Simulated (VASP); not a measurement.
The system is PrN.

```xyz
2
Lattice="0.0000 2.5750 2.5750 2.5750 0.0000 2.5750 2.5750 2.5750 0.0000" Properties=species:S:1:pos:R:3 pbc="T T T"
Pr    2.5750    2.5750    2.5750
N     0.0000    0.0000    0.0000
```

The cell comes from a database or a generator and needn't be the stable form of this composition.

Base run:

* Program: VASP 6.6.1
* Functional: r2SCAN
* Potentials or basis: VASP PAW PBE potentials, release 64 (Pr, N)
* Cutoff: 520 eV
* k mesh: 6 × 6 × 6
* Occupations: gaussian, width 0.05 eV
* Spin: collinear spin, ferromagnetic start
* Starting moments: [2.0, 0.0] μB

Its results: band gap on the k mesh none (metal or under the smearing width); pressure -4.0 GPa; net moment 1.97 μB per cell; site moments Pr +1.83; N -0.15 μB.

Q: The run is repeated on the same cell with these changes: further incar settings from ALGO = Normal; EDIFF = 1e-07; NBANDS = 20 to ALGO = Normal; EDIFF = 1e-06; NBANDS = 20; hubbard terms from none to Pr f U = 5 eV. What comes out?

A: Band gap on the k mesh none (metal or under the smearing width); pressure -8.8 GPa; net moment -0.87 μB per cell; site moments Pr -0.82; N +0.13 μB.

Caveats: the magnetic or orbital state may not be the lowest; the PAW data sets were made with another functional, which shifts forces and pressure a little; spin-orbit coupling is left out, which moves the levels of the heavy elements; without U or exact exchange the f levels are misplaced, which can close gaps and shift moments and volumes (some runs).

Wall-clock times with 2 atoms in the input: r2SCAN single point, 2.1 min; r2SCAN+U single point, 4.3 min. They ran on one MPI rank of Intel Xeon 6975P-C (Granite Rapids). Launch command: `mpirun -np 1 vasp_std > vasp.out`. This isn't a like-for-like benchmark. The hosts were shared with other jobs.
